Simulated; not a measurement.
Level of theory: DFT PBE, scalar-relativistic, plane waves, PAW. Cutoff 420 eV, Γ-centred meshes of about 0.25 Å⁻¹ or finer for metals and 0.3 Å⁻¹ for insulators (2π included), Gaussian smearing. No spin polarisation.

All energies are static (0 K, no zero-point motion).

Two relaxed structures of ZrPb2O4:

A. Space group R-3m (No. 166), trigonal, a = 3.832 Å, c = 29.522 Å. Around Zr lie 8 O at 2.19–2.30 Å; around Pb lie 4 O at 2.27–2.33 Å; around O on its first site lie 1 Zr at 2.19 Å, 3 Pb at 2.33 Å and 3 O at 2.70 Å; around O on its second site lie 1 Pb at 2.27 Å, 3 Zr at 2.30 Å and 6 O at 2.56–2.70 Å.

B. Space group Cmce (No. 64), orthorhombic, a = 5.857 Å, b = 12.885 Å, c = 5.993 Å. Zr has 6 O at 2.11–2.15 Å and 8 Pb at 3.45–3.72 Å; Pb has 2 O at 2.43–2.44 Å, 6 O at 2.82–2.95 Å, 4 Zr at 3.45–3.72 Å and 1 O at 3.57 Å; around O on a site of symmetry 2 lie 2 Zr at 2.11 Å, 4 Pb at 2.82–2.95 Å and 8 O at 2.93–3.06 Å; around O on a site of symmetry m lie 1 Zr at 2.15 Å, 2 Pb at 2.43–2.44 Å, 2 Pb at 2.94 Å and 4 O at 2.96–3.06 Å.

Question: Which would you expect to be lower, and how large is the difference?

Answer: B is lower, by 51 meV/atom. A has space group R-3m (No. 166), 17.9 Å³/atom and a gap of 2.03 eV on its mesh; B has space group Cmce (No. 64), 16.2 Å³/atom and a gap of 2.19 eV. Counting O atoms around Pb and Zr (those within 1.25 times the shortest such distance or 1.15 times the sum of covalent radii, 1.27 where that leaves under three; a plus sign parts nearer from farther groups), A has Zr 8, Pb 4 and B has Zr 6, Pb 2+6. Both come from trial cells of a structure search, whose lowest cell (Pbam, 17.1 Å³/atom) lies 21 meV/atom below the lower of the two.

Weakly bound directions are ill-defined at this level, which has no dispersion term (R-3m), and this can change margins and order among such cells. These runs have no spin–orbit coupling, which can matter for Pb. Kohn–Sham gaps at this level usually fall short of measured ones. The missing spin–orbit coupling can work the other way here. Cells relaxed within their symmetry can be saddle points. Some candidate types were left out of the draw beforehand, so a known form may be missing.

Run times: 3 of the runs behind this (PBE cell relaxation; inputs of 7 to 14 atoms) needed 5.8 to 7.2 min of wall time each, on one thread of Intel Xeon Platinum 8488C (Sapphire Rapids). Launch command: `dft run input.yaml --threads 1 --pin off --max-ram 2560MiB --backend cpu --events-out ev --progress --plain --runs-dir out`. The hosts were shared, and the program was a development build.
